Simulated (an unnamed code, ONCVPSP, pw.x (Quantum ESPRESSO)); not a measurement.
# Si (Z = 14): does the ONCV potential hold in the solid?

ONCVPSP 4.0.1.1 (patched build) input, shortened (lines: element, Z, core and valence counts, functional; n l f; lmax; l rc ep ncon nbas qcut; lloc lpopt rc5 dvloc0; l nproj debl; icmod fcfact rcfact), PBEsol, scalar-relativistic:

```
  Si 14.00    3    2  -116133      upf
    1    0    2.00
    2    0    2.00
    2    1    6.00
    3    0    1.75
    3    1    2.25
    2
    0    1.80    0.00    4    8    4.60
    1    2.40    0.00    4    9    3.10
    2    2.15    0.19    3    8    4.50
    4    3    1.40    4.00
    0    1    3.00
    1    3    0.90
    2    2    3.10
    2    0.20    1.10
```

Atomic tests: cutoffs needed: 8.0 Ha and 10 Ha (the cutoffs (Ha) at which the residual kinetic energy of the hardest occupied pseudo-wave falls to 1 and 0.1 mHa per electron) The cutoffs count occupied waves only; projector 2 of the d channel, the hardest unoccupied one, needs 68 Ha at the loose tolerance.; ghost test: no bound ghost flagged; GHOST(+) flagged for p at 127.9 eV; largest excitation error: +39 meV (all-electron minus pseudo) for 3s1 3p0, out of 4 test configurations.

Crystal test: diamond Si in pw.x 7.5, no spin, 9³ k-points, Fermi–Dirac smearing 0.01 Ry, cutoffs 50/200 Ry. The reference is all-electron LAPW (unnamed code) with the same functional, mesh and smearing; V0 and B0 come from Birch–Murnaghan fits to the pressures at five volumes. Errors are pseudo minus all-electron; Δ is the rms difference of the E(V) curves that follow from these fits, minima aligned, over ±6 % about the mean V0. Mesh and smearing are coarse, so the numbers serve the comparison and aren't converged zero-temperature values; the lattice is a test structure that the element need not adopt.

All-electron: a0 = 5.432 Å (V0 = 20.04 Å³/atom), B0 = 93.4 GPa.

How far does the potential miss the all-electron equation of state?

mean pressure error (GPa): -0.18; a0 (Å): 5.429; a0 error (%): -0.06; B0 error (%): -0.2; Δ (meV/atom): 0.8. The largest radius (2.40 bohr) exceeds half the bond length (2.22 bohr), so the spheres overlap, which is one possible source of error among others.

| V (Å³/atom) | P all-electron (GPa) | P pseudo (GPa) |
| --- | --- | --- |
| 19.005 | 5.52 | 5.29 |
| 19.505 | 2.66 | 2.45 |
| 20.005 | 0.14 | -0.03 |
| 20.505 | -2.06 | -2.22 |
| 21.005 | -4.00 | -4.13 |

At the middle volume, how do free energy and pressure move when the wave cutoff is lowered (ecutrho kept at four times it)?

```tsv
cutoff (Ry)	shift of F (meV/atom)	shift of P (GPa)
22	+2.3	-0.03
30	+1.1	-0.01
40	+0.3	+0.01
```

The run at the middle volume (35 k-points, 7 iterations) took about 6 s on one core of a shared host (Intel(R) Xeon(R) 6975P-C, 192 threads, 1512 GiB, load 57).
